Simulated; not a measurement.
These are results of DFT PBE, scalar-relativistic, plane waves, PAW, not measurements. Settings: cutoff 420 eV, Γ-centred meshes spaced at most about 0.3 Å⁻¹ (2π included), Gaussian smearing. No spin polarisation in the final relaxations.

Temperature and zero-point effects are left out.

Two forms of InGa2N3 were relaxed alike.

A.

```
In Ga N
1.0
     3.33365    0.00000    0.00000
    -1.66682    2.88703    0.00000
     0.00000    0.00000   16.40002
In Ga N
2 4 6
Direct
  0.66667 0.33333 0.83363
  0.33333 0.66667 0.33363
  0.66667 0.33333 0.16249
  0.66667 0.33333 0.50507
  0.33333 0.66667 0.66249
  0.33333 0.66667 0.00507
  0.66667 0.33333 0.28111
  0.66667 0.33333 0.62513
  0.66667 0.33333 0.96757
  0.33333 0.66667 0.12513
  0.33333 0.66667 0.46757
  0.33333 0.66667 0.78111
```

B.

```
In Ga N
1.0
    -1.66072    1.66072    7.12029
     1.66072   -1.66072    7.12029
     1.66072    1.66072   -7.12029
In Ga N
1 2 3
Direct
  0.00000 0.00000 0.00000
  0.67283 0.67283 0.00000
  0.32717 0.32717 0.00000
  0.25000 0.75000 0.50000
  0.90347 0.40347 0.50000
  0.59653 0.09653 0.50000
```

Task: Which form is favoured at zero pressure, and by what margin per atom?

Result: B is lower, by 20 meV/atom. A has In and Ga ordered on wurtzite sites, space group P6_3mc (No. 186), 13.2 Å³/atom and a gap of 0.47 eV on its mesh; B has In and Ga ordered on zinc blende sites, space group I-4m2 (No. 119), 13.1 Å³/atom and a gap of 0.54 eV. Counting N atoms around Ga and In (those within 1.25 times the shortest such distance or 1.15 times the sum of covalent radii), A and B both have In 4, Ga 4. Both come from invented guesses.

Kohn–Sham gaps at this level usually fall short of measured ones. Cells relaxed within their symmetry can be saddle points.

B is favoured by 20 meV/atom, but this doesn't show that InGa2N3 prefers zinc blende stacking. Both parent nitrides favour wurtzite, by a smaller energy, and the two cells also differ in cation order. Each stacks one In layer and two Ga layers, along the polar hexagonal axis in A and along the cubic axis in B. In A the nitrogens next to indium bind either three In and one Ga or the reverse, whereas in B they all bind two of each.

The larger In must share an in-plane lattice with Ga. In A, three of the four bonds of each cation lie close to that plane, so In–N is squeezed and Ga–N stretched. In B the bonds are steeper, and tilting them brings both closer to their natural lengths. This strain relief probably outweighs the small stacking preference. The polar layering of A may also contribute to its slightly smaller gap, through internal fields. Neither form has been tested against separation into GaN and InN, towards which the size mismatch pushes this alloy.

Timing: of two of the runs behind this (PBE cell relaxation; inputs of 6 to 12 atoms), the shorter took 3 min of wall time and the longer 5.3 min, on one thread of Arm Neoverse V2. Launch command: `dft run input.yaml --threads 1 --pin off --max-ram 2560MiB --backend cpu --events-out ev --progress --plain --runs-dir out`. The hosts were shared, and the program was a development build.
